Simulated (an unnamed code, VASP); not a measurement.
## C in VASP and in the unnamed code

INCAR

```
PREC     = Accurate       # precision mode
ENCUT    = 600            # plane-wave cutoff, eV
EDIFF    = 1E-7           # SCF threshold, eV
ISMEAR   = 0              # smearing method
SIGMA    = 0.1            # smearing width, eV
LREAL    = False          # projectors in reciprocal space
LASPH    = True           # aspherical terms in the spheres
NELM     = 60             # most SCF steps
ALGO     = Normal         # electronic algorithm
ISIF     = 3              # what is computed and relaxed
LWAVE    = False          # write WAVECAR
LCHARG   = False          # write CHGCAR
GGA      = PE             # functional
IBRION   = 2              # ionic algorithm
NSW      = 90             # ionic steps
EDIFFG   = -0.04          # ionic threshold
```

The input KPOINTS:

```
Automatic mesh
0
Gamma
  8 8 8
```

Contents of POSCAR:

```
C
1.0
    2.2520393339      0.0000000000      0.0000000000
    0.0000000000      2.2520393339      0.0000000000
    0.0000000000      0.0000000000      2.2520393339
C
1
Direct
    0.0000000000      0.0000000000      0.0000000000
```

Input for the unnamed code:

```yaml
crystal:
  lattice:
    - [2.2520393339, 0.0, 0.0]
    - [0.0, 2.2520393339, 0.0]
    - [0.0, 0.0, 2.2520393339]
  atoms:
    - { symbol: C, position: [0.0, 0.0, 0.0] }
basis:
  ecutwfc: 420
kpoints:
  mp_grid: { grid: [8, 8, 8] }
hamiltonian:
  xc: pbe
scf:
  occupations: { method: gaussian, width: 0.1 }
  lower_state_search: "off"
output:
  forces: true
  stress: true
  eigenvalues: true
relax:
  adjacent_minimum: "off"
  f_tol: 0.04
  max_steps: 70
  cell: { stress_tol: 0.4 }
```

Alike in both runs: task relaxation of cell and atoms; functional PBE; k mesh 8 × 8 × 8; occupations gaussian, width 0.1 eV; no spin polarisation.

```csv
,VASP,unnamed code
version,VASP 6.6.1,unnamed code
potentials or method,"VASP PAW PBE potentials, release 64 (C)","scalar-relativistic, plane waves, PAW"
plane-wave cutoff (eV),600,420
valence electrons in the cell,4,4
```

|  | VASP | unnamed code | unnamed code less VASP |
| --- | --- | --- | --- |
| gap on the k mesh at the Fermi level, each at its own relaxed structure (eV) | none | none | - |
| relaxed volume (Å³/atom) | 5.39 | 5.40 | +0.014 |
| relaxed cell length with the largest relative difference (Å) | 1.753 | 1.754 | +0.0015 |
| energy change over the relaxation (meV/atom) | -1579 | -1576 | +3.1 |

A gap of «none» marks a metal or a gap that the smearing closes.

Caveats: the volume moved by over 15 % (VASP).
